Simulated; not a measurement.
Crystal: TePd.

```
CELL_PARAMETERS angstrom
3.63109 0.00000 0.00000
0.00000 3.63109 0.00000
0.00000 0.00000 3.63109
ATOMIC_POSITIONS crystal
Pd 0.00000 0.00000 0.00000
Te 0.50000 0.50000 0.50000
```

Measurements of this composition are mostly on another form, of space group No. 194.

Base run:

| Item | Value |
| --- | --- |
| Program | unnamed code |
| Functional | LDA |
| Potentials or basis | built-in PAW |
| Cutoff | 420 eV (not typed: the program's choice for these potentials) |
| k mesh | 7 × 7 × 7 |
| Occupations | fermi-dirac, width 0.05 eV |
| Spin | no spin polarisation |
| Hubbard terms | Pd d U = 8 eV |

Its results: band gap on the k mesh none (metal or under the smearing width); pressure -15.1 GPa.

The run is repeated on the same cell with these changes: hubbard terms from Pd d U = 8 eV to none; hubbard projectors from ortho-atomic (the default) to none. What comes out?

Band gap on the k mesh none (metal or under the smearing width); pressure -16.6 GPa.

Caveats: the PAW data sets come from PBE, with cores solved anew for the run's functional, which leaves a small shift of forces and pressure; the density of states is complete only up to the lowest level of the last band computed; U without spin polarisation on a metal has little footing (some runs); the U is typed as a test and isn't derived for this compound (some runs).

Run times: of two timed runs behind this (inputs of 2 atoms), the shorter needed 2.6 s of wall time and the longer 3.6 s, on 2 threads of Intel Xeon Platinum 8259CL (Skylake/Cascade Lake). Launch command: `dft run input.yaml --threads 2 --pin off --max-ram 5632MiB --backend cpu --events-out ev --progress --plain --runs-dir out`. The hosts were shared with other jobs. The program was a development build.
